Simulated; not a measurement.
Migration: Cu started in the widest void in zincblende BP, 65 atoms, charge +1

Method: DFT, PBEsol, PAW, plane waves.

Command:

```sh
dft run in.yaml --threads 8 --pin off --max-ram 118750MiB --runs-dir r --events-out ev --progress --plain --backend cuda --devices 0, --max-vram 170GiB
```

The input less its lattice and atoms:

```yaml
crystal:
  symmetry: { detect: false }
kpoints:
  mp_grid: { grid: [1, 1, 1], shift: [0.25, 0.25, 0.25] }
hamiltonian:
  xc: pbesol
total_charge: 1
scf:
  occupations: { method: fermi_dirac, width: 0.01 }
neb:
  images: 5
  f_tol: 0.06
  max_iterations: 90
  relax_end_points: true
```

First end, relaxed:

```xyz
65
Lattice="9.0404 0.0000 0.0000 0.0000 9.0404 0.0000 0.0000 0.0000 9.0404" Properties=species:S:1:pos:R:3 pbc="T T T"
B     9.0335    9.0343    9.0345
B     9.0323    9.0332    4.5172
B     9.0323    4.5170    9.0334
B     9.0207    4.5312    4.5314
B     4.5161    9.0332    9.0335
B     4.5304    9.0214    4.5314
B     4.5304    4.5312    9.0216
B     4.5779    4.5786    4.5787
B     2.2384    2.2392    9.0156
B     2.2046    2.2054    4.5575
B     2.2555    6.7825    9.0326
B     2.2435    6.7982    4.5333
B     6.7816    2.2564    9.0326
B     6.7974    2.2443    4.5333
B     6.7782    6.7790    9.0376
B     6.7863    6.7872    4.5194
B     2.2384    9.0154    2.2394
B     2.2557    9.0322    6.7828
B     2.2050    4.5571    2.2057
B     2.2435    4.5332    6.7984
B     6.7817    9.0322    2.2568
B     6.7781    9.0374    6.7792
B     6.7974    4.5332    2.2445
B     6.7864    4.5190    6.7875
B     9.0144    2.2391    2.2393
B     9.0312    2.2567    6.7830
B     9.0313    6.7827    2.2570
B     9.0366    6.7789    6.7791
B     4.5562    2.2060    2.2062
B     4.5324    2.2443    6.7984
B     4.5323    6.7983    2.2444
B     4.5181    6.7873    6.7877
P     1.1233    1.1241    1.1243
P     1.1066    1.1076    5.6733
P     1.1066    5.6728    1.1081
P     1.1282    5.6532    5.6534
P     5.6717    1.1077    1.1082
P     5.6524    1.1290    5.6535
P     5.6525    5.6533    1.1292
P     5.6823    5.6833    5.6837
P     3.3840    3.3849    1.0418
P     3.3962    3.3970    5.7396
P     3.3894    7.9090    1.1186
P     3.3911    7.9122    5.6624
P     7.9081    3.3903    1.1186
P     7.9114    3.3920    5.6624
P     7.9094    7.9103    1.1300
P     7.9120    7.9128    5.6534
P     3.3838    1.0416    3.3853
P     3.3895    1.1184    7.9092
P     3.3964    5.7394    3.3972
P     3.3909    5.6622    7.9126
P     7.9081    1.1184    3.3905
P     7.9093    1.1298    7.9106
P     7.9113    5.6622    3.3922
P     7.9120    5.6531    7.9131
P     1.0406    3.3846    3.3850
P     1.1176    3.3904    7.9093
P     1.1176    7.9091    3.3906
P     1.1289    7.9102    7.9105
P     5.7384    3.3972    3.3974
P     5.6613    3.3918    7.9125
P     5.6613    7.9122    3.3921
P     5.6523    7.9130    7.9132
Cu    3.4023    3.4039    3.4045
```

The last end differs by the jump below and was relaxed too.

Atom 65 (Cu) jumps. The converged band:

| image | path length (Å) | energy (eV) | x of the mover (Å) | y (Å) | z (Å) |
| --- | --- | --- | --- | --- | --- |
| 0 | 0.00 | 0.000 | 3.402 | 3.404 | 3.405 |
| 1 | 0.35 | 0.169 | 3.235 | 3.236 | 3.237 |
| 2 | 0.69 | 0.570 | 3.048 | 3.049 | 3.049 |
| 3 | 1.04 | 1.004 | 2.854 | 2.855 | 2.855 |
| 4 | 1.38 | 1.191 | 2.658 | 2.659 | 2.660 |
| 5 | 1.81 | 0.993 | 2.424 | 2.425 | 2.425 |
| 6 | 2.24 | 0.804 | 2.227 | 2.228 | 2.228 |

Highest image (4):

```
B P Cu
1.0
     9.04038    0.00000    0.00000
     0.00000    9.04038    0.00000
     0.00000    0.00000    9.04038
B P Cu
32 32 1
Cartesian
  0.0048 0.0057 0.0059
  9.0263 9.0271 4.5114
  9.0263 4.5112 9.0274
  8.9766 4.5955 4.5958
  4.5103 9.0271 9.0274
  4.5946 8.9775 4.5958
  4.5946 4.5955 8.9777
  4.5044 4.5053 4.5055
  2.2598 2.2606 8.9880
  2.2263 2.2272 4.6063
  2.2533 6.7760 9.0287
  2.2586 6.7823 4.5221
  6.7752 2.2542 9.0287
  6.7815 2.2595 4.5221
  6.7906 6.7915 9.0375
  6.7726 6.7735 4.5236
  2.2598 8.9878 2.2609
  2.2533 9.0285 6.7763
  2.2263 4.6060 2.2274
  2.2586 4.5218 6.7826
  6.7752 9.0285 2.2544
  6.7906 9.0372 6.7917
  6.7815 4.5218 2.2597
  6.7726 4.5234 6.7737
  8.9869 2.2606 2.2609
  9.0276 2.2542 6.7763
  9.0276 6.7760 2.2544
  9.0363 6.7915 6.7917
  4.6051 2.2272 2.2274
  4.5209 2.2595 6.7826
  4.5209 6.7823 2.2597
  4.5225 6.7735 6.7737
  1.1423 1.1432 1.1434
  1.1018 1.1026 5.6654
  1.1018 5.6651 1.1029
  1.1373 5.6767 5.6769
  5.6642 1.1026 1.1029
  5.6758 1.1382 5.6769
  5.6758 5.6767 1.1384
  5.6411 5.6420 5.6422
  3.4611 3.4620 0.9319
  3.3874 3.3883 5.6647
  3.3910 7.8922 1.1174
  3.3931 7.8936 5.6703
  7.8913 3.3919 1.1174
  7.8928 3.3940 5.6703
  7.9177 7.9186 1.1333
  7.9062 7.9071 5.6543
  3.4611 0.9317 3.4622
  3.3910 1.1171 7.8925
  3.3874 5.6645 3.3885
  3.3931 5.6700 7.8939
  7.8913 1.1171 3.3922
  7.9177 1.1330 7.9188
  7.8928 5.6700 3.3942
  7.9062 5.6540 7.9074
  0.9308 3.4620 3.4622
  1.1163 3.3919 7.8925
  1.1163 7.8922 3.3922
  1.1321 7.9185 7.9188
  5.6636 3.3883 3.3885
  5.6692 3.3940 7.8939
  5.6692 7.8936 3.3942
  5.6531 7.9071 7.9074
  2.6584 2.6593 2.6596
```

What are the barriers forward and back?

1.191 eV forward and 0.387 eV back, at the single k point (¼, ¼, ¼) without its symmetry partners and without charge corrections. The two differ because the ends are different sites or relaxed into different distortions; from the lower end the barrier is the larger one. The one k point singles out an axis, so the ends can be distorted along it and jumps that symmetry makes equal can differ. The highest image climbed; that it is a first-order saddle isn't proved.

Time: 16 s of wall time on one NVIDIA GB200 with 8 processor threads, on a host shared with other runs; peak host memory 2.2 GiB.
